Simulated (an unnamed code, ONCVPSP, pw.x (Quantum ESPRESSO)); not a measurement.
# nitrogen (bcc): variants of one ONCV potential in the solid

| Item | Value |
| --- | --- |
| Element | N |
| Generator | ONCVPSP 4.0.1.1 (patched build) |
| Type | optimised norm-conserving Vanderbilt (ONCV) |
| Functional | PBE |
| Relativity | scalar-relativistic |
| Frozen core | [He] |
| Valence charge | 5 |
| Reference configuration | 2s2 2p3 |
| Partial waves | 2s: rc 1.10 bohr, ncon 4, nbas 8, qcut 7.5 1/bohr, local; 2p: rc 2.60 bohr, ncon 4, nbas 7, qcut 5.5 1/bohr, 2 projectors, debl 1.5 Ha; d scattering state at 0.04 Ha: rc 2.50 bohr, ncon 4, nbas 8, qcut 3.9 1/bohr, 2 projectors, debl 3 Ha |
| Local potential | the s channel |
| Core correction | none |

Crystal test: bcc N in pw.x 7.5, no spin, 18³ k-points, Fermi–Dirac smearing 0.01 Ry, cutoffs set for each file from its atomic test. The reference is all-electron LAPW (unnamed code) with the same functional, mesh and smearing; V0 and B0 come from Birch–Murnaghan fits to the pressures at five volumes. Errors are pseudo minus all-electron; Δ is the rms difference of the E(V) curves that follow from these fits, minima aligned, over ±6 % about the mean V0. Mesh and smearing are coarse, so the numbers serve the comparison and aren't converged zero-temperature values; the lattice is a test structure that the element need not adopt. Spin polarisation is left out.

All-electron: a0 = 2.438 Å (V0 = 7.24 Å³/atom), B0 = 184.8 GPa.

Base: The largest radius (2.60 bohr) exceeds half the bond length (2.00 bohr), so the spheres overlap, which is one possible source of error among others.

```tsv
change	cutoffs (Ry)	pw.x	a0 (Å)	a0 error (%)	B0 error (%)	Δ (meV/atom)	mean pressure error (GPa)
base	115/460	converged	2.443	+0.22	-4.9	1.8	+1.12
d: qcut 3.5	115/460	failed after 2 of 5 volumes: no self-consistency to 1e-9 Ry within 70 iterations	–	–	–	–	–
d: qcut 4	115/460	converged	2.444	+0.28	-4.7	2.3	+1.43
d: qcut 5	115/460	converged	2.447	+0.37	-4.2	3.1	+1.96
d: qcut 5.8	115/460	converged	2.447	+0.37	-4.1	3.2	+2.00
```

(1) Give the row for: d: qcut 2.7.

## Answers

(1) pw.x: converged; mean pressure error (GPa): +3.47; a0 (Å): 2.453; a0 error (%): +0.64; B0 error (%): -4.3; Δ (meV/atom): 5.5.

Cost: 6 of the runs behind this (ONCVPSP) took 1.9 to 2 s of wall time each (median 2 s), on one thread of AMD EPYC 9R45. Launch command: `oncvpsp.x < N.dat > N.out`. The hosts were shared, so the times are rough.
